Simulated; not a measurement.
A crystal relaxed with r2SCAN in a PAW code has space group I4_1/amd:1 (No. 141) and a = 4.388 Å, c = 9.368 Å.

| atom | site | x | y | z |
| --- | --- | --- | --- | --- |
| Xx | 4a | 0.0000 | 0.5000 | 0.2500 |
| N | 8e | 0.5000 | 0.0000 | 0.4825 |
| Sn | 4b | 0.5000 | 0.0000 | 0.2500 |

r2SCAN gives an indirect gap of 0.49 eV, from P to M; the least direct gap is 1.99 eV at Γ. The HSE06 gap is indirect, 1.27 eV (P to M), below the direct gap of 2.63 eV at Γ. Meshes: r2SCAN 8×8×8, HSE06 6×6×6.

**Question.** Which element is Xx?
A. Hg
B. Cd
C. Mg
D. Zn

**Answer.** D. Xx is Zn: ZnSnN2 as one 8-atom ordering (I4_1/amd) on the rocksalt lattice. Zn is surrounded by 6 N at 2.20–2.51 Å; N is surrounded by 3 Sn at 2.18–2.20 Å and 3 Zn at 2.20–2.51 Å; Sn is surrounded by 6 N at 2.18–2.20 Å.

No spin polarisation. The prototype was imposed, so other structures may be more stable.

Spin-orbit coupling is left out, which matters wherever the heavy atoms make up the band edges.

Timing: 4 of the runs behind this (inputs of 8 atoms) took 8.7 to 65 s of wall time each, on 2 threads (processor not recorded). For example: r2SCAN single point, 14 s; r2SCAN relaxation, 56 s. The times give a sense of scale, and aren't a controlled comparison. The program was a development build.
